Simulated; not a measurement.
## Re, diamond: geometry optimisation

Theory: DFT, LDA (PW92), plane waves (420 eV) with PAW, scalar-relativistic. The PAW files were generated under PBE, with cores re-solved for the functional.

k-point mesh 10×10×10, Fermi-Dirac smearing 0.1 eV, no spin polarisation. Cell and atoms relax.

Starting structure:

```xyz
2
Lattice="0.0000 2.7082 2.7082 2.7082 0.0000 2.7082 2.7082 2.7082 0.0000" Properties=species:S:1:pos:R:3 pbc="T T T"
Re    0.6771    0.6771    0.6771
Re    4.7394    4.7394    4.7394
```

Task: The pressure at the start is 18.7 GPa. By how much does the volume change?

Result: From 19.86 to 21.50 Å³ per atom, 8.3 %. The final cell has a = 5.562 Å.

Task: How much energy does the relaxation gain?

Result: 89.1 meV per atom.

Path of the relaxation (the plane waves are chosen anew near the end, which can shift the energy a little):

```json
{"step": "0", "E − E(final) (meV/atom)": "89.07", "V (Å³/atom)": "19.864", "P (GPa)": "18.66", "max force (eV/Å)": "0.000"}
{"step": "1", "E − E(final) (meV/atom)": "55.16", "V (Å³/atom)": "22.935", "P (GPa)": "-11.33", "max force (eV/Å)": "0.000"}
{"step": "2", "E − E(final) (meV/atom)": "1.79", "V (Å³/atom)": "21.670", "P (GPa)": "-1.55", "max force (eV/Å)": "0.000"}
{"step": "3", "E − E(final) (meV/atom)": "0.88", "V (Å³/atom)": "21.504", "P (GPa)": "-0.05", "max force (eV/Å)": "0.000"}
{"step": "4", "E − E(final) (meV/atom)": "0.00", "V (Å³/atom)": "21.504", "P (GPa)": "-0.03", "max force (eV/Å)": "0.000"}
```

Timing: the run behind this (2 atoms in its input) took 4.2 s (wall time) on 2 threads (processor not recorded). The program was a development build.
